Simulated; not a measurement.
# LiBr: one crystal by all-electron and frozen-core methods

Aim: solve LiBr at one geometry with full-potential LAPW, PAW on the default files and datasets made for this crystal, and see where they agree.

Program: an electronic-structure code. Level of theory: DFT PBE, scalar-relativistic. These are calculated values, not measurements.

1 further run of the same task is left out (set aside as unsound or not needed).

### Step 1. The structure to begin with

Symmetry: P6_3mc, No. 186, hexagonal system. The conventional cell has a = 4.192 Å, b = 4.192 Å, c = 6.744 Å, α = 90.00°, β = 90.00°, γ = 120.00°. Li (site symmetry 3m) has 4 Br at 2.55 to 2.56 Å as nearest neighbours. Around Br (site symmetry 3m) lie 4 Li at 2.55 to 2.56 Å.

Coordinates:

```xyz
4
Lattice="4.1920 0.0000 0.0000 -2.0960 3.6304 0.0000 0.0000 0.0000 6.7440" Properties=species:S:1:pos:R:3 pbc="T T T"
Li    0.0000    2.4202   -0.0118
Li    2.0960    1.2101    3.3602
Br    0.0000    2.4202    2.5475
Br    2.0960    1.2101    5.9195
```

The cell was relaxed by PAW from a hypothetical start (wurtzite type); it needn't be the stable phase of this composition.

Atoms are numbered in the order of the input: Li1, Li2, Br3, Br4.

### Step 2. Full-potential LAPW

Input file input.yaml:

```yaml
crystal:
  lattice:
    - [4.1919835616, 0.0, 0.0]
    - [-2.0959917808, 3.6303642566, 0.0]
    - [0.0, 0.0, 6.7439740119]
  atoms:
    - { symbol: Li, position: [0.3333333333, 0.6666666667, -0.0017479381] }
    - { symbol: Li, position: [0.6666666667, 0.3333333333, 0.4982520619] }
    - { symbol: Br, position: [0.3333333333, 0.6666666667, 0.3777479381] }
    - { symbol: Br, position: [0.6666666667, 0.3333333333, 0.8777479381] }
kpoints:
  mp_grid: { grid: [10, 10, 5] }
  band_path:
    path:
      - [0.0, 0.0, 0.0]
      - [0.5, 0.0, 0.0]
      - [0.3333333333, 0.3333333333, 0.0]
      - [0.0, 0.0, 0.0]
      - [0.0, 0.0, 0.5]
      - [0.5, 0.0, 0.5]
      - [0.3333333333, 0.3333333333, 0.5]
      - [0.0, 0.0, 0.5]
      - [0.5, 0.0, 0.5]
    npoints: 8
scf:
  occupations: { method: fermi_dirac, width: 0.05 }
hamiltonian:
  xc: pbe
  pseudopotentials: { kind: all_electron, lapw: { basis_error: 0.0005 } }
output:
  forces: true
  stress: true
  eigenvalues: true
  fatbands: true
  populations: true
  dos: { projected: true, de: 0.2, e_range: [-14, 8] }
```

### Step 3. PAW on the default files

input.yaml: that of step 2 with these lines changed.

```diff
@@ -28,3 +28,3 @@
   xc: pbe
-  pseudopotentials: { kind: all_electron, lapw: { basis_error: 0.0005 } }
+  pseudopotentials: { kind: paw }
 output:
@@ -33,4 +33,5 @@
   eigenvalues: true
-  fatbands: true
+  efg: { contact_densities: true }
   populations: true
+  bader: true
   dos: { projected: true, de: 0.2, e_range: [-14, 8] }
```

### Step 4. Datasets made for this crystal

input.yaml: that of step 3 with these lines changed.

```diff
@@ -28,3 +28,3 @@
   xc: pbe
-  pseudopotentials: { kind: paw }
+  pseudopotentials: { kind: all_electron, datasets: crystal }
 output:
@@ -34,4 +34 @@
   efg: { contact_densities: true }
-  populations: true
-  bader: true
-  dos: { projected: true, de: 0.2, e_range: [-14, 8] }
```

(Steps that only read results are left out.)

What does the calculation give? Wanted: pressure; gap; Bader charges.

**Answer**, as computed:

| quantity | value |
| --- | --- |
| pressure | LAPW 0.00, PAW 0.00, crystal datasets 0.00 GPa |
| gap (LAPW) | 4.91 eV, direct at Γ |
| Bader charges (PAW) | Li1 +0.89, Br3 -0.89 e |

In words: The pressure is within half a GPa of zero, so the volume is close to equilibrium at this level. A gap opens: 4.91 eV, direct at Γ. It is the Kohn-Sham gap of a semilocal functional, which mostly lies below the gap found in experiment. The top eV of the valence band is mostly Br 4p (99 % of the projected weight). The projection holds only the free atom's occupied shells (Li 2s, Br 4s, Br 4p in this range). The field gradient at Br3, the largest by crystal datasets, is -0.14 by PAW and -0.14 by crystal datasets (10²¹ V/m²), within 5 %. PAW lies less than 0.01 GPa from LAPW in pressure and less than 0.01 eV in the gap. LAPW took about 1.8 times as long as PAW (69 s against 38 s, on a shared host and with the outputs that each input asks for).
